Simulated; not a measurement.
Na started in the widest void in zincblende ZnS, 65 atoms, charge −1

Method: DFT, PBEsol, PAW, plane waves.

Command:

```sh
dft run in.yaml --threads 8 --pin off --max-ram 118750MiB --runs-dir r --events-out ev --progress --plain --backend cuda --devices 0, --max-vram 170GiB
```

The input less its lattice and atoms:

```yaml
crystal:
  symmetry: { detect: false }
kpoints:
  mp_grid: { grid: [1, 1, 1], shift: [0.25, 0.25, 0.25] }
hamiltonian:
  xc: pbesol
total_charge: -1
scf:
  occupations: { method: fermi_dirac, width: 0.01 }
relax:
  f_tol: 0.03
  max_steps: 80
  escape_saddle: false
  adjacent_minimum: "off"
output:
  forces: true
  eigenvalues: true
  populations: true
  charged_corrections: { epsilon: 8.3 }
```

Start:

```xyz
65
Lattice="10.7125 0.0000 0.0000 0.0000 10.7125 0.0000 0.0000 0.0000 10.7125" Properties=species:S:1:pos:R:3 pbc="T T T"
Zn   10.6866    0.0324   10.7068
Zn    0.0011    0.0132    5.3627
Zn    0.0130    5.3469    0.0264
Zn   10.7061    5.3689    5.3790
Zn    5.3276    0.0048    0.0375
Zn    5.3612    0.0158    5.3445
Zn    5.3389    5.3677   10.6950
Zn    5.3417    5.3659    5.3537
Zn    2.6567    2.6880    0.0124
Zn    2.6793    2.6637    5.3825
Zn    2.6689    8.0537    0.0293
Zn    2.6876    8.0043    5.3275
Zn    8.0522    2.6549   10.7095
Zn    8.0170    2.6596    5.3975
Zn    7.9974    8.0543   10.7091
Zn    8.0767    8.0426    5.3832
Zn    2.6757   10.7083    2.6666
Zn    2.6783   10.6804    8.0189
Zn    2.6618    5.3678    2.6861
Zn    2.6748    5.3661    8.0195
Zn    8.0290    0.0039    2.6798
Zn    8.0157    0.0159    8.0385
Zn    8.0207    5.3551    2.7022
Zn    8.0292    5.3338    8.0512
Zn   10.6641    2.6698    2.7111
Zn    0.0186    2.6771    8.0152
Zn    0.0432    8.0217    2.6824
Zn    0.0009    8.0256    8.0157
Zn    5.3686    2.6936    2.6698
Zn    5.3334    2.6670    8.0311
Zn    5.3681    8.0192    2.6791
Zn    5.3728    8.0925    8.0832
S     1.3094    1.3808    1.3282
S     1.3322    1.3554    6.7172
S     1.3440    6.7007    1.3555
S     1.3616    6.7244    6.7249
S     6.6778    1.3520    1.3251
S     6.6856    1.3177    6.7050
S     6.6466    6.7281    1.3227
S     6.6864    6.7153    6.6952
S     4.0098    4.0161    1.3763
S     4.0229    4.0244    6.6725
S     4.0327    9.3931    1.3055
S     4.0146    9.3688    6.6968
S     9.3254    4.0153    1.3410
S     9.3965    3.9915    6.6819
S     9.3974    9.3487    1.3501
S     9.3742    9.3752    6.7179
S     4.0007    1.3687    3.9852
S     4.0145    1.3329    9.4033
S     4.0397    6.7334    4.0334
S     4.0144    6.7274    9.3337
S     9.3475    1.3557    4.0554
S     9.3965    1.3025    9.3853
S     9.4260    6.6812    4.0290
S     9.3816    6.7186    9.3595
S     1.3360    4.0413    4.0038
S     1.3383    4.0379    9.3535
S     1.3507    9.3695    3.9823
S     1.3379    9.3875    9.3983
S     6.7014    4.0178    3.9869
S     6.7168    4.0327    9.3595
S     6.7015    9.3566    3.9961
S     6.6477    9.3912    9.3736
Na    5.3613    5.3474    8.0534
```

Steps:

```json
{"step": "start", "energy less the first (eV)": "0.000", "largest force component (eV/Å)": "1.272"}
{"step": "1", "energy less the first (eV)": "-0.723", "largest force component (eV/Å)": "0.667"}
{"step": "2", "energy less the first (eV)": "-0.985", "largest force component (eV/Å)": "0.033"}
{"step": "3", "energy less the first (eV)": "-0.988", "largest force component (eV/Å)": "0.010"}
```

A structure on the way, about -0.72 eV from the start:

```
Zn S Na
1.0
    10.71254    0.00000    0.00000
     0.00000   10.71254    0.00000
     0.00000    0.00000   10.71254
Zn S Na
32 32 1
Direct
  0.99803 0.00257 0.99974
  0.00009 0.00138 0.49960
  0.00102 0.49976 0.00212
  0.99823 0.50094 0.49981
  0.49749 0.00048 0.00342
  0.50054 0.00087 0.49888
  0.49929 0.50117 0.00397
  0.49851 0.50104 0.49562
  0.24787 0.24965 0.00177
  0.24708 0.24553 0.49797
  0.24576 0.75541 0.00513
  0.24997 0.74876 0.49747
  0.75477 0.24572 0.00397
  0.75036 0.24876 0.50175
  0.74880 0.75197 0.00078
  0.75554 0.75433 0.49859
  0.24902 0.99995 0.25034
  0.24958 0.99743 0.74923
  0.24784 0.49964 0.24996
  0.24462 0.50136 0.74897
  0.75021 0.00006 0.25012
  0.74970 0.00157 0.74973
  0.75012 0.49910 0.25210
  0.75381 0.49855 0.75228
  0.99791 0.24918 0.25225
  0.00157 0.24982 0.74838
  0.00218 0.75060 0.25002
  0.99949 0.74995 0.74900
  0.50088 0.25077 0.24951
  0.49807 0.24503 0.74976
  0.50141 0.74940 0.25048
  0.50071 0.75795 0.75363
  0.12285 0.12653 0.12512
  0.12446 0.12478 0.62622
  0.12465 0.62547 0.12648
  0.12405 0.62763 0.62466
  0.62410 0.12476 0.12508
  0.62549 0.12361 0.62422
  0.62441 0.62736 0.12581
  0.62786 0.62926 0.62163
  0.37385 0.37428 0.12724
  0.37158 0.37258 0.62018
  0.37553 0.87686 0.12523
  0.37394 0.87590 0.62386
  0.87410 0.37544 0.12596
  0.87679 0.37348 0.62399
  0.87624 0.87472 0.12563
  0.87612 0.87638 0.62596
  0.37494 0.12547 0.37270
  0.37350 0.12405 0.87735
  0.37447 0.62769 0.37400
  0.37086 0.63016 0.87650
  0.87405 0.12559 0.37611
  0.87659 0.12318 0.87502
  0.87753 0.62512 0.37442
  0.87624 0.62715 0.87566
  0.12414 0.37645 0.37435
  0.12411 0.37536 0.87513
  0.12493 0.87542 0.37347
  0.12347 0.87667 0.87603
  0.62589 0.37441 0.37330
  0.62969 0.37238 0.87792
  0.62530 0.87520 0.37327
  0.62386 0.87768 0.87613
  0.50010 0.49940 0.75171
```

End:

```
Zn S Na
1.0
    10.71254    0.00000    0.00000
     0.00000   10.71254    0.00000
     0.00000    0.00000   10.71254
Zn S Na
32 32 1
Cartesian
  10.7113 0.0054 0.0112
  10.7122 0.0076 5.3529
  10.7112 5.3624 0.0203
  10.7121 5.3628 5.3448
  5.3561 0.0064 0.0208
  5.3546 0.0065 5.3446
  5.3535 5.3600 0.1220
  5.3532 5.3611 5.2350
  2.6696 2.6763 0.0146
  2.6111 2.6179 5.2945
  2.6129 8.1030 0.0684
  2.6690 8.0517 5.3524
  8.0977 2.6192 0.0670
  8.0441 2.6766 5.3525
  8.0404 8.0475 0.0092
  8.0977 8.1053 5.2935
  2.6687 0.0073 2.6837
  2.6622 0.0064 8.0385
  2.6620 5.3624 2.6831
  2.5519 5.3609 8.0361
  8.0409 0.0054 2.6814
  8.0500 0.0064 8.0378
  8.0501 5.3627 2.6806
  8.1498 5.3602 8.0357
  0.0003 2.6762 2.6839
  10.7119 2.6695 8.0382
  10.7110 8.0480 2.6817
  10.7115 8.0576 8.0390
  5.3567 2.6696 2.6832
  5.3531 2.5592 8.0362
  5.3551 8.0573 2.6811
  5.3547 8.1574 8.0363
  1.3309 1.3383 1.3460
  1.3227 1.3292 6.6999
  1.3222 6.6990 1.3560
  1.3099 6.7234 6.6767
  6.6930 1.3299 1.3557
  6.7154 1.3172 6.6763
  6.7114 6.7191 1.3655
  6.7587 6.7665 6.6217
  3.9941 4.0010 1.3685
  3.9449 3.9523 6.6292
  4.0128 9.3925 1.3550
  3.9947 9.4033 6.6780
  9.3848 4.0196 1.3553
  9.3969 4.0014 6.6775
  9.3737 9.3805 1.3444
  9.3842 9.3909 6.6970
  4.0162 1.3303 4.0054
  3.9933 1.3170 9.3995
  3.9931 6.7238 3.9937
  3.9401 6.7646 9.4427
  9.3750 1.3377 4.0147
  9.3850 1.3291 9.3755
  9.3847 6.6991 4.0056
  9.3946 6.7176 9.3942
  1.3227 4.0231 4.0063
  1.3106 4.0005 9.3994
  1.3306 9.3826 4.0147
  1.3234 9.3908 9.3766
  6.7167 4.0016 3.9941
  6.7572 3.9462 9.4432
  6.6916 9.3918 4.0051
  6.7114 9.4025 9.3945
  5.3533 5.3606 8.0361
```

Self-consistency was reached.

Time: 4.8 s of wall time on one NVIDIA GB200 with 8 processor threads, on a host shared with other runs; peak host memory 1.9 GiB.

(1) How much energy did the relaxation gain, and which atom moved most?

The run had no spin, and a state with a moment may lie lower. The one k point has no symmetry partners, which can distort the end along one axis.

Answers

(1) 0.99 eV in 3 steps, from a start with small random displacements (neighbours that lie too close to an added atom are first pushed off); atom 7 (Zn) moved 0.14 Å, the median atom 0.04 Å (drift of the whole cell removed).
